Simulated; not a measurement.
# Screening candidate structures of ZrInTe₃

All numbers below come from an electronic-structure code, DFT PBE, scalar-relativistic, plane waves, PAW. Each cell gets a short relaxation within its symmetry: 420 eV, a coarse mesh through Γ, smearing of 0.2 eV, at most 16 steps to 0.08 eV/Å and 0.8 GPa. No spin polarisation. Energies are free energies per atom, good to about 0.1 eV/atom between metallic cells, end volumes are rough, and groups of ends are read at 0.1 Å.

The candidates are structure types from databases with the species swapped, cells proposed by chemical analogy and random cells on Wyckoff sites, with guessed sizes.

```csv
#,made from,sites,V start (Å³/atom)
1,random sites (Cmmm),"Zr 2d; In 2a; Te 2b, 4k",33.8
2,random sites (P4/mmm),"Zr 1a; In 1d; Te 1b, 2h",33.9
3,LaAl3Cu cell (I4mm),"Zr 2a; In 2a; Te 2a, 4b",31.5
4,CsInBr3 cell (P4mm),"Zr 1b; In 1a; Te 2c, 1a",29.8
5,RbInBr3 cell (Cm),"Zr 2a; In 2a; Te 4b, 2a",32.2
6,random sites (Immm),"Zr 2a; In 2d; Te 4i, 2b",30.5
7,random sites (Immm),"Zr 2b; In 2a; Te 4j, 2d",35.5
8,proposed by analogy (R3m),"Zr 3a; In 3a; Te 3a, 3a, 3a",27.8
9,random sites (R-3m),Zr 3a; In 3b; Te 9d,34.4
10,proposed by analogy (P2_1/m),"Zr 2e; In 2e; Te 2e, 2e, 2e",27.8
11,random sites (P6/mmm),Zr 1b; In 1a; Te 3g,28.2
12,proposed by analogy (P6_3/mmc),Zr 2a; In 2d; Te 6h,27.8
13,proposed by analogy (R-3),Zr 6c; In 6c; Te 18f,27.7
14,CsSeBr3 cell (Pm),"Zr 1a; In 1b; Te 1b, 1a, 1a",27.5
15,proposed by analogy (R3m),"Zr 3a; In 3a; Te 3a, 3a, 3a",27.8
16,random sites (P6/mmm),Zr 1a; In 1b; Te 3f,32.3
17,KCrF3 cell (P4/mmm),"Zr 1d; In 1a; Te 1b, 2f",27.3
18,random sites (Pm-3m),Zr 1b; In 1a; Te 3d,35.5
19,random sites (P-6m2),"Zr 1a; In 1b; Te 1d, 1e, 1c",33.3
20,Nd3PbN cell (Pm-3m),Zr 1a; In 1b; Te 3c,29.2
21,CsMgCl3 cell (P6_3/mmc),Zr 2a; In 2d; Te 6h,26.8
22,SrHfO3 cell (P4mm),"Zr 1a; In 1b; Te 2c, 1a",26.9
23,random sites (Immm),"Zr 2d; In 2a; Te 4i, 2c",32.1
24,KNbO3 cell (Amm2),"Zr 2a; In 2b; Te 2b, 4d",23.7
25,NbAgO3 cell (P4/mbm),"Zr 2a; In 2c; Te 2b, 4g",29.3
```

Question: Rank the ends, and say which starts fall together.

Answer: The lowest end has space group R3m (No. 160) and 34.2 Å³/atom; only candidate 15 reaches it. The lowest start before relaxing, candidate 8, ends close behind. 3 other ends lie within 0.1 eV/atom of it, so the top isn't resolved yet.

| # | E start (eV/atom) | E end (eV/atom) | end group | V end (Å³/atom) | finished | same end as |
| --- | --- | --- | --- | --- | --- | --- |
| 15 | 0.36 | 0.00 | R3m | 34.2 | yes | - |
| 8 | 0.10 | 0.01 | R3m | 31.5 | yes | - |
| 13 | 1.21 | 0.01 | R-3 | 34.5 | yes | - |
| 10 | 0.30 | 0.05 | P2_1/m | 30.8 | yes | - |
| 12 | 0.45 | 0.10 | P6_3/mmc | 33.9 | yes | - |
| 21 | 1.38 | 0.10 | P6_3/mmc | 33.8 | yes | 12 |
| 25 | 0.43 | 0.15 | P4/mbm | 33.5 | yes | - |
| 24 | 1.62 | 0.20 | Amm2 | 33.4 | stopped early | - |
| 22 | 0.83 | 0.21 | P4mm | 37.6 | yes | - |
| 14 | 0.75 | 0.21 | Pm | 36.4 | yes | 24 |
| 3 | 0.35 | 0.23 | I4mm | 35.8 | yes | - |
| 2 | 1.16 | 0.25 | P4/mmm | 29.7 | yes | - |
| 9 | 0.86 | 0.27 | R-3m | 35.1 | yes | - |
| 5 | 1.22 | 0.31 | Cm | 41.2 | stopped early | - |
| 19 | 0.58 | 0.44 | P-6m2 | 31.8 | yes | - |
| 4 | 1.31 | 0.44 | P4mm | 37.2 | stopped early | - |
| 6 | 1.68 | 0.46 | Immm | 32.0 | yes | - |
| 16 | 1.72 | 0.60 | P6/mmm | 39.4 | yes | - |
| 11 | 1.43 | 0.67 | P6/mmm | 40.7 | yes | - |
| 7 | 7.21 | 0.79 | Immm | 41.4 | yes | - |
| 23 | 1.62 | 0.81 | Immm | 38.3 | yes | - |
| 1 | 1.84 | 0.88 | P4/mmm | 39.2 | yes | - |
| 18 | 1.22 | 1.21 | Pm-3m | 34.2 | yes | - |
| 17 | 1.60 | 1.21 | Pm-3m | 33.9 | yes | 18 |
| 20 | 1.34 | 1.21 | Pm-3m | 33.7 | yes | 18 |

Energies count from the lowest end; groups are read at 0.1 Å. Cells stopped early, at the step cap or the time limit, are upper bounds. Ends are matched loosely, so a merged end can be a slightly distorted copy, and ends listed apart can be strained forms of one structure.

No dispersion correction is applied, so the spacing and binding between layers, chains or molecules are poorly described (R3m at 34.2 Å³/atom, R3m at 31.5 Å³/atom, R-3), and this can change margins and order among such cells. These runs have no spin–orbit coupling, which can matter for Te. The runs shown took about 13 CPU minutes on AMD EPYC 9R45 96-Core Processor (Zen 5), a shared host. Some types were kept out of the candidates beforehand, so the set may lack a known form.
